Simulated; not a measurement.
# A defect in a wire: Rh wire along [100], 5 atoms a period, Pd in place of one Rh, part 2 of 5

Wanted: the relaxed defect and the transmission past it, beside the channels of the perfect wire.

DFT PBE, plane waves, PAW; relaxation of a wire's period (the session's first sound run).

So far. Step 2 (The relaxed wire): The cell's length comes to 2.605 Å with an absolute moment of 3.61 μB a cell. That is -32 % against the start, more than a small adjustment. 5 contacts a cell pass between under 1.1 and over 1.27 times the sum of covalent radii, so the wire has rearranged from the shape that names it.

## 3. Bands of the perfect wire

This step: DFT PBE, plane waves, PAW; channels and complex bands of a perfect wire.

At the relaxed period the Bloch states of the perfect wire are found at each energy: those that move forward count the open channels, and those that decay describe how a disturbance dies away inside the wire itself. An energy step of 0.035 eV is under the 0.039 eV that the program asks for its thermal average at 300 K.

File input.yaml:

```yaml
crystal:
  lattice:
    - [10.63, 0.0, 0.0]
    - [0.0, 10.63, 0.0]
    - [0.0, 0.0, 2.6045678131]
  atoms:
    - { symbol: Rh, position: [0.5, 0.5, 0.0], spin: 0.41 }
    - { symbol: Rh, position: [0.297311028, 0.5, 0.5], spin: 0.71 }
    - { symbol: Rh, position: [0.5, 0.297311028, 0.5], spin: 0.71 }
    - { symbol: Rh, position: [0.5, 0.702688972, 0.5], spin: 0.71 }
    - { symbol: Rh, position: [0.702688972, 0.5, 0.5], spin: 0.71 }
magnetization:
  spin_polarized: true
kpoints:
  mp_grid: { grid: [1, 1, 31] }
scf:
  occupations: { method: fermi_dirac, width: 0.05 }
hamiltonian:
  xc: pbe
output:
  transmission:
    e_range: [-1.26, 1.26]
    de: 0.035
    kmesh: [1, 1]
    reduced_basis: true
    leads: [[0, 0]]
basis:
  ecutwfc: "350 eV"
```

Launch:

```sh
dft run input.yaml --threads 4 --pin off --max-ram 16384MiB --backend cpu --events-out ev --progress --plain --runs-dir out
```

Numbers of over 12 decimals in the logs are rounded to 6 here.

Output:

```text
Warning: basis.ecutwfc = 350 eV is below the records' recommended 420 eV, and the density's cutoff is lower with it unless basis.ecutrho_ratio is high enough to keep the records' density cutoff: compare with a run at a higher cutoff
[...]
Crystal: 5 atoms, lattice volume = 294.308 Å³
Basis set: ecut = 350 eV, 4323 PW (Γ)
Bands: 53, of which v1, the nominal top of the filled ones, is band 43 counted from 1 (42 counted from 0)
Symmetry: 16 space group operations
[...]
k-points: 16 of 31
[...]
Starting moments: Σ|m| = 3.25 μB on 5 of 5 sites
[...]
SCF iter   1: F=—  HF=-32008.116526 eV  |F-HF|=—  |Δ(HF+E_count)|=         —  Δρ=2.18e-2 (↑2.17e-2 ↓2.18e-2)  dr2=7.60e0  dr2_m=2.24e-1  M=3.502 μB ∫|m|=3.516 μB  β_m=0.30  ethr=3.10e-3  ⟨swp⟩=9.1  Hψ=7174  notcnv=0
[...]
SCF iter  10: F=-32005.455320 eV  HF=-32005.455320 eV  |F-HF|=9.19e-9  |Δ(HF+E_count)|=  3.31e-10  Δρ=1.05e-6 (↑7.54e-7 ↓1.05e-6)  dr2=1.01e-8  dr2_m=5.49e-10  M=3.609 μB ∫|m|=3.693 μB  ethr=4.60e-11  ⟨swp⟩=8.5  Hψ=5822  notcnv=0
SCF 1 converged in 10 iterations: F = -32005.455320 eV  dr2 = 1.01e-8
[...]
transmission: 6 of 36 steps passed
transmission: 9 of 36 steps passed
[...]
transmission: 36 of 36 steps passed
SCF converged after 10 iterations
Magnetization: 3.6088 μB (44.3044 up, 40.6956 down)
Absolute magnetization: 3.6935 μB (∫|ρ↑−ρ↓|, with the PAW one-centre terms)
[...]
Per-site moments (μB) at R_I (Å): [(0.436545, 1.038499), (0.719779, 1.038499), (0.719779, 1.038499), (0.719779, 1.038499), (0.719779, 1.038499)]
Free energy (F): -32005.455320 eV
[...]
Internal energy: -32005.385000 eV  (E = F + TS)
E sigma→0 (E₀):  -32005.420160 eV
Entropy (-TS):   -0.070320 eV (-14.064 meV/atom)
Fermi energy:    1.742104 eV
[...]
--- Band table (eV; the first three rows and the last of 32) ---
  k-point 0 ↑: bands = [... 39 lower, 1.0395, 1.2834, 1.3791, 1.4007, 1.4970, 1.4970, 1.6270, 2.3504, ... 6 higher]
  k-point 1 ↑: bands = [... 39 lower, 1.0256, 1.1833, 1.3273, 1.4915, 1.4915, 1.5541, 1.5969, 2.4079, ... 6 higher]
  k-point 2 ↑: bands = [... 39 lower, 0.9721, 0.9721, 1.3908, 1.4891, 1.4891, 1.5102, 1.6646, 2.3785, ... 6 higher]
  k-point 15 ↓: bands = [... 39 lower, 1.8223, 2.0180, 2.0180, 2.6858, 2.7915, 2.7915, 5.1463, 5.6542, ... 6 higher]
--- Transmission ---
  basis      : 829 plane waves across, 3 finite elements along
  points     : 1, standing for a mesh of 1 x 1
  filling    : by the input's occupations and mesh, since the crystals that have channels conduct as metals do. If one of these is a semiconductor, that mesh has misplaced its level
  energies   : 73 from -1.260000 to 1.260000 eV about the Fermi level, 0.035000 eV apart; the leads are filled to 0.000000 eV, and channels, transmission and decay are at 0.000000 eV
  crystal 0  : Rh5, at the sites [0, 0], period 2.6046 Å: whole cells are its period
    offset         : up to 0.0000 Å between an atom of the period and one for which it stands
    filled         : 6.2 meV under the level at which it is neutral
    channels       : 4.000000e0 up, 9.000000e0 down
    conductance    : 4.3155e14 S/m² at 300 K; may be off by some 0.0 % by where its bands' edges are placed, 0.6 % from the distance to neutral
```

It took 4.9 min on 4 threads of Arm Neoverse V1, shared host; peak memory 1.6 GiB; 17 min of CPU time.

Reading the cycles: dr2 is the Hartree energy of the density residual (eV), the measure of convergence; HF is the Harris–Foulkes estimate of the energy, which meets the free energy F at convergence.

This step gave:

| Quantity | Value |
| --- | --- |
| energy at zero smearing | -32005.4202 eV |
| total moment | 3.609 μB |
| absolute moment | 3.694 μB |
| channels at the energy nearest the Fermi level, spin up | 4 |
| channels at the energy nearest the Fermi level, spin down | 9 |
| conductance of the lead as this run defines it | 6.294 G₀ |
| band gap | 0 eV |

The open channels of the lead by energy, zero at the Fermi level:

```
energy (eV)  spin up  spin down
      -1.26       10         11
      -1.19       13         11
      -1.08       13          7
      -1.01       12          9
      -0.91       11         13
      -0.84       11         12
      -0.73       13         12
      -0.67        9         12
      -0.56        8         13
      -0.49        8         13
      -0.39       13         11
      -0.32       13         11
      -0.21        5          8
      -0.14        5          7
      -0.04        4          9
       0.00        4          9
       0.04        4          8
       0.14        4         10
       0.21        4         10
       0.32        8          8
       0.39        8          7
       0.49        7          7
       0.56        7          9
       0.67        6          9
       0.73        6          8
       0.84        6          9
       0.91        4          9
       1.01        5          8
       1.08        5          6
       1.19        5          7
       1.26        5          7
```

Spin up; the slowest values at each energy, most degenerate partners merged, listed up to 1.5 1/Å. Im kz of the slowest decaying states against energy, zero at the Fermi level:

```
energy (eV)  decay 1 (Å⁻¹)  decay 2 (Å⁻¹)  decay 3 (Å⁻¹)  decay 4 (Å⁻¹)
      -1.26         0.0638         0.0773          0.197          0.232
      -1.16          0.247          0.266          0.340          0.479
      -1.05         0.0547          0.255          0.315          0.475
      -0.94         0.0501          0.146          0.257          0.353
      -0.84          0.100          0.154          0.250          0.362
      -0.77          0.186          0.240          0.316          0.402
      -0.67         0.0585         0.0710          0.175          0.215
      -0.56         0.0715          0.120          0.176          0.191
      -0.46          0.102          0.147          0.183          0.225
      -0.35        0.00437          0.152          0.166          0.193
      -0.24         0.0321         0.0683          0.131          0.158
      -0.14         0.0818          0.141          0.182          0.188
      -0.04         0.0955          0.126          0.185          0.193
       0.00         0.0943          0.150          0.194          0.197
       0.04         0.0909          0.170          0.194          0.208
       0.14         0.0667          0.194          0.203          0.218
       0.24          0.191          0.196          0.256          0.263
       0.35          0.161          0.186          0.285          0.286
       0.46          0.123          0.177          0.304          0.313
       0.56         0.0698          0.122          0.165          0.321
       0.67         0.0445          0.148          0.183          0.337
       0.77          0.126          0.138          0.225          0.352
       0.84          0.105          0.174          0.248          0.361
       0.94         0.0573         0.0634          0.218          0.279
       1.05          0.105          0.255          0.306          0.379
       1.16          0.131          0.287          0.330          0.367
       1.26          0.149          0.317          0.353          0.354
```

Spin down; the slowest values at each energy, most degenerate partners merged, listed up to 1.5 1/Å. Im kz of the slowest decaying states against energy, zero at the Fermi level:

```
energy (eV)  decay 1 (Å⁻¹)  decay 2 (Å⁻¹)  decay 3 (Å⁻¹)  decay 4 (Å⁻¹)
     -1.190          0.148          0.154          0.184          0.207
     -1.085         0.0539         0.0785          0.134          0.158
     -1.015         0.0211          0.134          0.170          0.199
     -0.910         0.0791          0.180          0.204          0.516
     -0.805          0.147          0.171          0.225          0.274
     -0.700         0.0820          0.240          0.252          0.379
     -0.595          0.249          0.307          0.453          0.454
     -0.490          0.253          0.271          0.348          0.385
     -0.385         0.0939          0.121          0.250          0.293
     -0.315          0.147          0.151          0.170          0.245
     -0.210         0.0667          0.138          0.175          0.175
     -0.105         0.0806          0.108          0.177          0.193
      0.000          0.120          0.131          0.143          0.159
      0.105        0.00177         0.0645          0.108          0.117
      0.210          0.135          0.155          0.161          0.162
      0.315         0.0683          0.123          0.140          0.159
      0.385         0.0721         0.0758          0.160          0.206
      0.490         0.0554          0.158          0.211          0.239
      0.595          0.107          0.152          0.198          0.199
      0.700         0.0373          0.129          0.142          0.180
      0.805         0.0564          0.127          0.142          0.224
      0.910          0.105          0.195          0.257          0.325
      1.015         0.0698          0.114          0.234          0.283
      1.085         0.0125         0.0653          0.160          0.256
      1.190          0.145          0.208          0.284          0.318
```

By hand: the program gives 4.3155 × 10^14 S/m² over the cell's cross-section of 113.00 Å² = 1.130 × 10^-18 m², so one cell conducts 4.876 × 10^-4 S. Divided by G0 = 2e²/h = 7.748 × 10^-5 S this is 6.29 G0, a resistance of 2.05 kΩ.

At the computed energy nearest the Fermi level there are 4 spin-up and 9 spin-down channels, and the thermal average gives 6.29 G₀.

(Continued in part 3 of 5.)

[Logs are printed without paths, hosts, clocks, repeated set-up lines and the standing remarks that a program may print on its own settings, such as how far it seeks lower states.]

[Hosts, paths, dates, database ids (printed as entryN), source tags and the programs' standing remarks are cut or masked in the printed files.]
